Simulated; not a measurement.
# ZrO2: the cost of one run

Program: an electronic-structure code. Level of theory: DFT PBE+D3(BJ), scalar-relativistic, plane waves, PAW. These are calculated values, not measurements.

## 1. The structure to begin with

It takes space group P-6m2 (No. 187, hexagonal). Conventional cell: a = 3.084 Å, b = 3.084 Å, c = 20.895 Å, α = 90.00°, β = 90.00°, γ = 120.00°. Zr (site symmetry -6m2) has 6 O at 2.29 Å as nearest neighbours. Around O (site symmetry 3m) lie 3 Zr at 2.29 Å.

Coordinates:

```
CELL_PARAMETERS angstrom
3.08363 0.00000 0.00000
-1.54181 2.67050 0.00000
0.00000 0.00000 20.89498
ATOMIC_POSITIONS crystal
Zr 0.00000 0.00000 0.50000
O 0.33333 0.66667 0.56927
O 0.33333 0.66667 0.43073
```

Free-standing sheet.

## 2. Relaxing the sheet and its cell in the plane

The input, input.yaml:

```yaml
crystal:
  lattice:
    - [3.08363, 0.0, 0.0]
    - [-1.541815, 2.67050192, 0.0]
    - [0.0, 0.0, 20.8949788703]
  atoms:
    - { symbol: Zr, position: [0.0, 0.0, 0.5] }
    - { symbol: O, position: [0.33333333, 0.66666667, 0.5692745106] }
    - { symbol: O, position: [0.33333333, 0.66666667, 0.4307254894] }
basis:
  ecutwfc: 420.0
  fft_grid_basis: typed
kpoints:
  mp_grid: { grid: [12, 12, 1] }
hamiltonian:
  xc: pbe
  dispersion: d3bj
scf:
  occupations: { method: gaussian, width: 0.05 }
output:
  forces: true
  eigenvalues: true
  stress: true
efield:
  axis: 3
  dipole_correction: true
  ramp_width: 0.04
relax:
  adjacent_minimum: "off"
  f_tol: 0.02
  max_steps: 60
  cell: { fix: [c, alpha, beta], stress_tol: 0.05 }
```

The run is started by

```console
$ dft run input.yaml --threads 1 --pin off --max-ram 2211MiB --backend cpu --events-out ev --progress --plain --runs-dir out
```

What time and memory should one allow on 1 thread of Intel Xeon Platinum 8488C (Sapphire Rapids), shared host?

About 53 s, with a peak of 0.54 GiB.
